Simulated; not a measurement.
# YPt3: the change of energy above given cell and pressure with volume ratio

Results calculated with an electronic-structure code, not measured. Plane-wave density functional theory, PAW datasets, Gaussian smearing 0.05 eV: equation of state, the given cell scaled in volume with shape and atoms relaxed at each volume.

The cell before it is scaled or strained (space group Pm-3m, No. 221):
```
YPt3
1.0
      4.1238     0.0000     0.0000
      0.0000     4.1238     0.0000
      0.0000     0.0000     4.1238
Y Pt
1 3
Direct
  0.00000 0.00000 0.00000
  0.00000 0.50000 0.50000
  0.50000 0.50000 0.00000
  0.50000 0.00000 0.50000
```

Settings of every row: paw set soft_2; functional PBE; spin treatment none; moment partition spheres; spin axis none; wave cutoff 420 eV; k mesh 8x8x8; symmetry use detected.

Atom hubbard u: 0 on all atoms.

Limits: no spin-orbit coupling, which can matter with elements this heavy.

| row | volume ratio | V (Å³/atom) | energy above given cell (meV per atom) | pressure (GPa) |
| --- | --- | --- | --- | --- |
| 1 | 0.945 | 16.568 | 31.65 | 11.112 |
| 2 | 0.96 | 16.831 | 16.21 | 7.717 |
| 3 | 0.98 | 17.182 | 3.87 | 3.627 |
| 4 | 1 | 17.532 | 0 | -0.005 |
| 5 | 1.02 | 17.883 | 3.63 | -3.221 |
| 6 | 1.04 | 18.234 | ? | ? |
| 7 | 1.07 | 18.76 | 39.98 | -9.701 |
| 8 | 1.1 | 19.286 | 77.04 | -12.731 |

Question: what energy above given cell and pressure should row 6 give?

Worked fit of energy above given cell. Take u = (V_r/V)^(2/3) − 1 with V_r = 17.532 Å³ an atom, which is twice the finite (Eulerian) strain; such expansions in the strain, on which the Birch-Murnaghan equation of state is built, carry the rest volume and the bulk modulus. The shown rows have u = 0.03842, 0.02758, 0.01353, 0, -0.01313, -0.04413, -0.06159. Least squares give energy above given cell = 0.01 − 1.45 × u + 21017 × u² + 11913 × u³ meV per atom; a parabola predicts inner rows, each left out in turn, worse (root mean square 0.39 against 0.0085 meV per atom). The rows lie off it by 0.00, 0.00, 0.00, -0.01, 0.00, 0.00, 0.00. Its lowest point lies at u = 0.0000, or V = 17.53 Å³ an atom, and the curvature there gives the bulk modulus with shape and atoms relaxed, B = (4/9)(1 + u)² E″(u)/V = 171 GPa. The withheld row has u = -0.02583, so the fit gives 0.01 − 1.45 × (-0.02583) + 21017 × (-0.02583)² + 11913 × (-0.02583)³ = 13.86 meV per atom.

The calculation gave 13.89 meV per atom. The fit lies 0.03 meV per atom (0.039 % of the column's range) below it; its largest miss of a shown row is 0.01 meV per atom.

Worked fit of pressure. Take u = (V_r/V)^(2/3) − 1 with V_r = 17.532 Å³ an atom, which is twice the finite (Eulerian) strain; such expansions in the strain, on which the Birch-Murnaghan equation of state is built, carry the rest volume and the bulk modulus. The shown rows have u = 0.03842, 0.02758, 0.01353, 0, -0.01313, -0.04413, -0.06159. Least squares give pressure = 0.0011 + 255.828 × u + 843.17 × u² + 729.7 × u³ GPa; a parabola predicts inner rows, each left out in turn, worse (root mean square 0.026 against 0.015 GPa). The rows lie off it by -0.004, 0.003, 0.008, -0.006, -0.007, 0.008, -0.004 (root mean square 0.006 GPa). The pressure vanishes at u = -0.0000, or V = 17.53 Å³ an atom, and there the bulk modulus with shape and atoms relaxed is B = −V dP/dV = (2/3)(1 + u) dP/du = 171 GPa. The withheld row has u = -0.02583, so the fit gives 0.0011 + 255.828 × (-0.02583) + 843.17 × (-0.02583)² + 729.7 × (-0.02583)³ = -6.057 GPa.

The calculation gave -6.048 GPa. The fit lies 0.009 GPa (0.038 % of the column's range) below it; its largest miss of a shown row is 0.008 GPa.

Cost: 8 of the runs behind this (PBE single point; inputs of 4 atoms) took 2.5 to 26 s of wall time each (median 3 s), on 2 threads of Intel Xeon at 2.7 GHz. Launch command: `dft run input.yaml --threads 2 --pin off --max-ram 2662MiB --backend cpu --events-out ev --progress --plain --runs-dir out`. The hosts were shared, and the program was a development build.
